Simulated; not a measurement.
Input

```yaml
crystal:
  lattice:
    - [-1.4455873835, 1.4455873835, 1.4455873835]
    - [1.4455873835, -1.4455873835, 1.4455873835]
    - [1.4455873835, 1.4455873835, -1.4455873835]
  atoms:
    - { symbol: Co, position: [0.0, 0.0, 0.0], spin: 1.816 }
hamiltonian:
  xc: blyp
  pseudopotentials:
    kind: paw
    paw:
      Co: "pseudopotentials/Co.paw"
basis:
  ecutwfc: 420
  fft_grid_basis: typed
kpoints:
  mp_grid: { grid: [17, 17, 17], shift: [0, 0, 0] }
magnetization:
  spin_polarized: true
scf:
  occupations: { method: fermi_dirac, width: 0.05 }
  lower_state_search: "off"
output:
  stress: true
```

and its output:

```
Engine: dft, aarch64-unknown-linux-gnu
Pseudopotentials: kind: paw
Pseudopotential: Co, paw, valence charge 17, recommended cutoff 420 eV (normal) 
Functional definition: BLYP
  parameter beta = 0.0042
  parameter a = 0.04918
  parameter b = 0.132
  parameter c = 0.2533
  parameter d = 0.349
  exchange = b88_x(beta = beta)
  correlation = lyp_c(a = a, b = b, c = c, d = d)
Crystal: 1 atoms, lattice volume = 12.084 Å³
Basis set: ecut = 420 eV, 225 PW (Γ), exchange–correlation on 36×36×36 points (8 copies of the dense FFT grid, shifted against one another)
Bands: 14, of which v1, the nominal top of the filled ones, is band 9 counted from 1 (8 counted from 0)
Symmetry: 48 space group operations
Space group: Im-3m (ITA 229), of the structure as read, at distance tolerance 2.3e-5 Å
Magnetic group: BNS 229.140 (UNI 1642), of the structure as read, at distance tolerance 2.3e-5 Å
k-points: 165 of 4913
Non-local potential: Co, projectors of the file, l = 0: 3, l = 1: 2, l = 2: 3, l = 3: 1
PAW form: soft (Blöchl's): semilocal exchange-correlation on the pseudo side does not see the compensation charge
PAW frozen core: Co, regenerated for the run's functional, and the local potential with it (the file was generated under x = pbe(κ = 0.804, μ = 0.2195149727645171), c = pbe(β = 0.06672455060314922))
PAW one-centre angular grid: Co, 590 points (default); XC on 64 Gauss nodes
Initial density: superposition of atomic densities (chi_scale 0.1, normalization cell)
Starting moments: Σ|m| = 1.816 μB on 1 of 1 site
Initial wavefunctions: pseudopotential atomic-orbital guess
Functional: x = b88, c = lyp
iter 1 solved again at ethr=1.34e-4 eV; its pass at ethr=3.10e-3 eV (dr2=2.28e-2 eV) is discarded
SCF iter   1: F=—  HF=-5134.058560 eV  |F-HF|=—  |Δ(HF+E_count)|=         —  Δρ=3.98e-2 (↑3.98e-2 ↓3.74e-2)  dr2=2.29e-2  dr2_m=1.54e-1  M=1.723 μB ∫|m|=1.764 μB  β_m=1.00  ethr=1.34e-4  ⟨swp⟩=1.0  Hψ=30377  notcnv=0
SCF iter   2: F=—  HF=-5134.071671 eV  |F-HF|=—  |Δ(HF+E_count)|=   1.31e-2  Δρ=1.97e-2 (↑7.05e-3 ↓1.97e-2)  dr2=1.34e-2  dr2_m=1.17e-2  M=1.734 μB ∫|m|=1.837 μB  β_m=1.00  ethr=1.34e-4  ⟨swp⟩=2.8  Hψ=9136  notcnv=0
SCF iter   3: F=—  HF=-5134.100951 eV  |F-HF|=—  |Δ(HF+E_count)|=   2.93e-2  Δρ=8.82e-3 (↑6.37e-3 ↓8.82e-3)  dr2=4.41e-3  dr2_m=9.06e-4  M=1.735 μB ∫|m|=1.858 μB  β_m=1.00  ethr=7.86e-5  ⟨swp⟩=2.4  Hψ=7646  notcnv=0  defer=13
SCF iter   4: F=—  HF=-5134.130927 eV  |F-HF|=—  |Δ(HF+E_count)|=   3.00e-2  Δρ=3.56e-3 (↑3.56e-3 ↓2.03e-3)  dr2=1.31e-3  dr2_m=2.62e-4  M=1.737 μB ∫|m|=1.869 μB  β_m=1.00  ethr=2.59e-5  ⟨swp⟩=2.0  Hψ=8810  notcnv=0  defer=13
SCF iter   5: F=—  HF=-5134.149580 eV  |F-HF|=—  |Δ(HF+E_count)|=   1.87e-2  Δρ=1.77e-3 (↑1.46e-3 ↓1.77e-3)  dr2=8.99e-5  dr2_m=1.69e-4  M=1.741 μB ∫|m|=1.878 μB  β_m=1.00  ethr=7.72e-6  ⟨swp⟩=2.1  Hψ=6234  notcnv=0  defer=13
SCF iter   6: F=—  HF=-5134.159823 eV  |F-HF|=—  |Δ(HF+E_count)|=   1.02e-2  Δρ=1.39e-3 (↑3.36e-4 ↓1.39e-3)  dr2=6.80e-5  dr2_m=6.43e-5  M=1.743 μB ∫|m|=1.884 μB  β_m=1.00  ethr=5.29e-7  ⟨swp⟩=2.0  Hψ=7278  notcnv=0  defer=13
SCF iter   7: F=—  HF=-5134.165731 eV  |F-HF|=—  |Δ(HF+E_count)|=   5.91e-3  Δρ=1.02e-3 (↑2.15e-4 ↓1.02e-3)  dr2=5.18e-5  dr2_m=3.53e-5  M=1.744 μB ∫|m|=1.888 μB  β_m=1.00  ethr=4.00e-7  ⟨swp⟩=2.1  Hψ=7277  notcnv=0  defer=13
SCF iter   8: F=—  HF=-5134.169017 eV  |F-HF|=—  |Δ(HF+E_count)|=   3.29e-3  Δρ=7.15e-4 (↑1.48e-4 ↓7.15e-4)  dr2=1.85e-5  dr2_m=1.93e-5  M=1.745 μB ∫|m|=1.891 μB  β_m=0.30  ethr=3.05e-7  ⟨swp⟩=2.1  Hψ=7097  notcnv=0  defer=13
Mixer restart at iter 8: flushing history
spin-set hold released at iteration 8 (site moments contracting): the magnetisation degrees of freedom join the quasi-Newton model from the next iteration; the mixer history was flushed
SCF iter   9: F=—  HF=-5134.170970 eV  |F-HF|=—  |Δ(HF+E_count)|=   1.95e-3  Δρ=7.99e-4 (↑4.05e-4 ↓7.99e-4)  dr2=7.44e-6  dr2_m=3.60e-5  M=1.746 μB ∫|m|=1.893 μB  β_m=0.65  ethr=1.09e-7  ⟨swp⟩=2.0  Hψ=7236  notcnv=0  defer=13
SCF iter  10: F=—  HF=-5134.173254 eV  |F-HF|=—  |Δ(HF+E_count)|=   2.28e-3  Δρ=1.37e-3 (↑2.29e-4 ↓1.37e-3)  dr2=1.46e-4  dr2_m=4.34e-5  M=1.750 μB ∫|m|=1.900 μB  β_m=0.71  ethr=4.37e-8  ⟨swp⟩=2.9  Hψ=8191  notcnv=0  defer=13
SCF iter  11: F=—  HF=-5134.173284 eV  |F-HF|=—  |Δ(HF+E_count)|=   3.00e-5  Δρ=1.03e-3 (↑1.03e-3 ↓7.40e-4)  dr2=1.93e-4  dr2_m=5.88e-6  M=1.749 μB ∫|m|=1.900 μB  β_m=0.60  ethr=4.37e-8  ⟨swp⟩=2.2  Hψ=7913  notcnv=0  defer=13
SCF iter  12: F=—  HF=-5134.173253 eV  |F-HF|=—  |Δ(HF+E_count)|=   3.08e-5  Δρ=4.89e-5 (↑4.89e-5 ↓4.83e-5)  dr2=6.29e-8  dr2_m=2.24e-7  M=1.750 μB ∫|m|=1.901 μB  β_m=0.80  ethr=4.37e-8  ⟨swp⟩=2.0  Hψ=7628  notcnv=0  defer=13
SCF iter  13: F=-5134.173253 eV  HF=-5134.173253 eV  |F-HF|=2.79e-9  |Δ(HF+E_count)|=   1.22e-7  Δρ=1.01e-5 (↑8.57e-6 ↓1.01e-5)  dr2=5.03e-9  dr2_m=7.55e-9  M=1.750 μB ∫|m|=1.901 μB  ethr=3.70e-10  ⟨swp⟩=3.9  Hψ=12798  notcnv=0
SCF 1 converged in 13 iterations: F = -5134.173253 eV  dr2 = 5.03e-9
SCF converged after 13 iterations
Magnetization: 1.7497 μB (9.3749 up, 7.6251 down)
Absolute magnetization: 1.9013 μB (∫|ρ↑−ρ↓|, with the PAW one-centre terms)
Spin contamination: 0.0326 ħ² per cell (⟨S²⟩ above its minimum at these occupations)
Per-site moments (μB) at R_I (Å): [(1.8200995408056742, 1.032830202938554)]
Free energy (F): -5134.173253 eV
Harris-Foulkes:  -5134.173253 eV  (|F-HF|=2.79e-9)
Internal energy: -5134.159938 eV  (E = F + TS)
E sigma→0 (E₀):  -5134.166596 eV
Entropy (-TS):   -0.013315 eV (-13.315 meV/atom)
Fermi energy:    17.163123 eV
--- Per-component energies (eV) ---
  E_band       = -272.176623
  E_kinetic    = 451.197204
  E_local      = -2988.270745  (includes V_loc(G=0)·N_el)
  E_nonlocal   = 454.466707
  E_hartree    = 1250.347367
  E_xc         = -156.402975
  E_vxc        = -201.081781  (∫ρ·V_xc dr)
  E_paw        = -1526.385748  (= ΣΔE_a)
  E_vpaw       = -489.177852  (= ΣTr[D̂ρ^β])
  E_aug_tail   = 0.000080  (compensation charges beyond the density's cutoff)
  E_ewald      = -2619.118919
  E_core_change = 0.007090  (= ΣΔE_core)
  E_smearing   = -0.013315  (= −TS)
  E_closure    = 0.000000  (closes the sum)
  Σ components = -5134.173253   (vs F -5134.173253, Δ=0.00e0)
--- Stress (GPa, compression-positive) ---
       -6.740105       0.000000       0.000000
        0.000000      -6.740105       0.000000
        0.000000      -0.000000      -6.740105
  P = ⅓ Tr σ = -6.7401 GPa (-67.401 kbar)
```

Time and hardware: the BLYP equation of state behind this took 2.8 s (wall time) on 2 threads (processor not recorded). The program was a development build.
